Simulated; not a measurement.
Here is an unrelaxed guess for Zn3CdSe4.

```yaml
crystal:
  lattice:
    - [3.99986, 0.00000, 0.00000]
    - [0.00000, 3.99986, 0.00000]
    - [0.00000, 0.00000, 11.31330]
  atoms:
    - { symbol: Zn, position: [0.00000, 0.00000, 0.75000] }
    - { symbol: Zn, position: [0.50000, 0.50000, 0.00000] }
    - { symbol: Zn, position: [0.00000, 0.00000, 0.25000] }
    - { symbol: Cd, position: [0.50000, 0.50000, 0.50000] }
    - { symbol: Se, position: [0.50000, 0.00000, 0.87500] }
    - { symbol: Se, position: [0.00000, 0.50000, 0.12500] }
    - { symbol: Se, position: [0.50000, 0.00000, 0.37500] }
    - { symbol: Se, position: [0.00000, 0.50000, 0.62500] }
```

The calculation used DFT PBE, scalar-relativistic, plane waves, PAW. Plane waves to 420 eV, a k mesh through Γ of 4×4×2 on the computed 8-atom cell and Gaussian smearing (0.10 eV); no spin polarisation.

Energies over the elements count from the elements' standard structures at the same level, with no fitted energy shifts.

Question: Estimate its pressure, forces and energy as it stands.

Answer: The pressure is 7.7 GPa (the mean over three directions, positive in compression), the largest force is 1.90 eV/Å, and the energy is −0.58 eV/atom against the elements. The shortest distance is 2.45 Å.

Question: How much does it gain on relaxing, and where does it end?

Answer: Relaxing gains about 0.10 eV/atom in 8 ionic steps and ends at −0.684 eV/atom on the finer mesh. The symmetry stays P-4m2 (No. 115). The volume per atom grows by 10.5 %, from 22.6 to 25.0 Å³. The shortest distance goes from 2.45 Å (Cd–Se and Zn–Se) to 2.49 Å (Zn–Se). Conventional cell: a = 4.120 Å, c = 11.779 Å. Zn on a site of symmetry 2mm is surrounded by 4 Se at 2.49–2.50 Å; around Cd lie 4 Se at 2.66 Å; around Se on its first site lie 4 Zn at 2.49–2.50 Å; 2 more sites not described.

The last run used an 8×8×4 mesh (in the run's order of axes) for its 8-atom cell and Gaussian smearing of 0.02 eV. The reference form of Se is held partly by dispersion forces, which this level lacks. The relaxation can't lower the symmetry of the start. Symmetry constrained the relaxation, so the result can be a saddle point.

Wall times with 8 atoms in the input, where recorded: PBE single point, 13 s; PBE cell relaxation (2 runs), 74 s to 6 min each. They ran on one thread of Arm Neoverse V2. Launch command: `dft run input.yaml --threads 1 --pin off --max-ram 2560MiB --backend cpu --events-out ev --progress --plain --runs-dir out`. The times give a sense of scale, and aren't a controlled comparison. The hosts were shared, and the program was a development build.
